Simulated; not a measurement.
## Two states of CrN

```yaml
crystal:
  lattice:
    - [2.06417, 2.06417, 0.00000]
    - [-2.06417, 2.06417, 0.00000]
    - [0.00000, 0.00000, 4.12835]
  atoms:
    - { symbol: Cr, position: [0.00000, 0.00000, 0.00000] }
    - { symbol: Cr, position: [0.50000, 0.50000, 0.50000] }
    - { symbol: N, position: [0.00000, 0.00000, 0.50000] }
    - { symbol: N, position: [0.50000, 0.50000, 0.00000] }
```

Level: r2SCAN; 500 eV; 7×7×5 Γ-centred mesh; fermi-dirac occupations (width 0.0245 eV); the program, fixed geometry.

State A: no moments (no spin polarisation). State B: Cr1 down, Cr2 up (collinear spin).

**Question.** Compare the two self-consistent states.

**Answer.** State B is lower by 659.3 meV an atom at zero smearing; in free energy at this smearing B lies -657.4 meV an atom from A.

```
state  free energy (meV/atom)  largest moment in a small sphere (μB)  net moment (μB/cell)  gap on mesh (eV)  pressure (GPa)  largest force (eV/Å)
    A                   657.4                                   0.00                  0.00             metal           -22.2                  0.00
    B                     0.0                                   2.29                  0.00             metal             4.7                  0.00
```

Origin: a known structure type with other elements, at an estimated volume, so it need not be a known compound. Caveats: semilocal functionals often miss the gap of such magnets; the k mesh is coarse if the cell is a metal; atoms or cell far from equilibrium.

Of two timed runs behind this (inputs of 4 atoms), the shorter took 18 s of wall time and the longer 61 s, on one thread (processor not recorded). The program was a development build.
